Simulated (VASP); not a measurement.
# Cu: electric field gradients, 5 variants

Cu, I4/mmm (no. 139), 1 atom in the cell. PBE, electric field gradients; PAW potentials Cu (PBE set).

| Cell | Vzz of Cu (V/Å²) | Time (s) |
|---|---|---|
| strain = -0.02 | -1.69 | 28 |
| strain = -0.01 | -0.87 | 28 |
| as given | 0.34 | 28 |
| strain = 0.01 | 1.17 | 28 |
| strain = 0.02 | 1.25 | 29 |

Limits: The strain is along z alone, with the lattice in the plane and the fractional coordinates held.

## Input of the first row

INCAR:
```
GGA = PE
PREC = Accurate
ENCUT = 450
EDIFF = 1E-7
LREAL = False
LASPH = True
ALGO = Normal
NELM = 120
LWAVE = False
LCHARG = False
ISMEAR = 1
SIGMA = 0.1
KPAR = 2
LEFG = True
QUAD_EFG = -220
```

KPOINTS:
```
k-points
0
Gamma
  22 22 22
```

POSCAR:
```
Cu
1.0
   -1.4427933200      1.4427933200      1.3485598210
    1.4427933200     -1.4427933200      1.3485598210
    1.4427933200      1.4427933200     -1.3485598210
Cu
1
Direct
    0.0000000000      0.0000000000      0.0000000000
```

Commands:
```
cat potpaw_PBE.64/Cu/POTCAR > POTCAR
mpirun -np 2 vasp_std > vasp.out
```

VASP 6.6.1 took 28 s on 2 cores (Intel Xeon Platinum 8259CL @ 2.50GHz (Skylake/Cascade Lake)), a shared host.
